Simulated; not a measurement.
Computed with an electronic-structure code (plane waves, PAW, 420 eV cutoff): LDA, scalar-relativistic, no spin polarisation, Γ-centred 10×10×8 mesh, 0.05 eV Gaussian smearing; PAW files: the program's generated set soft_2.

A crystal of composition XTe, relaxed at this level of theory, gives this pattern between 10° and 80°.

Cu Kα1 powder pattern (kinematic, no thermal factors).
2θ (°) (relative intensity): 20.07 (6), 26.08 (37), 33.13 (100), 40.79 (12), 46.02 (26), 49.06 (14), 50.67 (4), 53.66 (5), 57.87 (21), 63.16 (21), 69.42 (12), 69.53 (5), 73.32 (4), 76.92 (19)

**Question.** Which lattice and cell does the pattern come from?

**Answer.** Hexagonal, space group P-6m2 (No. 187), a = 3.941 Å, b = 3.941 Å, c = 4.420 Å, α = 90.00°, β = 90.00°, γ = 120.00°. The line positions fix the lattice at most, not the space group, and lines under 1 % of the strongest aren't listed; this is the group of the computed cell.

A compound XTe has these computed properties.

```
Band gap                                              : zero (metallic)
Density of states at the Fermi level                  : 0.63 states/(eV·atom)
f electrons (orthogonalised atomic orbitals)          : X 0.49
Formation energy from the elements (0 K, uncorrected) : -1.07 eV/atom
Bulk modulus (Birch–Murnaghan)                        : 79 GPa
```

Sites: X on 1a, Te on 1f.

**Question.** Which element is X?
A. Ra
B. Th
C. Pa
D. Ac

**Answer.** B. X is Th, so the compound is ThTe.

This is a trial structure; measured cells of the compound in the Crystallography Open Database are in space group Pm-3m.

The equation of state has an unusual shape (B0′ outside 2.8 to 7.5), so B0 is less sure. For elements this heavy, spin–orbit coupling would shift levels and gaps; it isn't included here.

Wall-clock times with 2 atoms in the input, where recorded: LDA fixed-volume relaxation (4 runs), 13 to 19 s each; LDA single point, 19 s. They ran on 4 threads of Arm Neoverse N1. Launch command: `dft run input.yaml --threads 4 --pin off --max-ram 4096MiB --backend cpu --events-out ev --progress --plain --runs-dir out`. Each time covers all that its run computed. The hosts were shared, so the times are rough. The program was a development build.
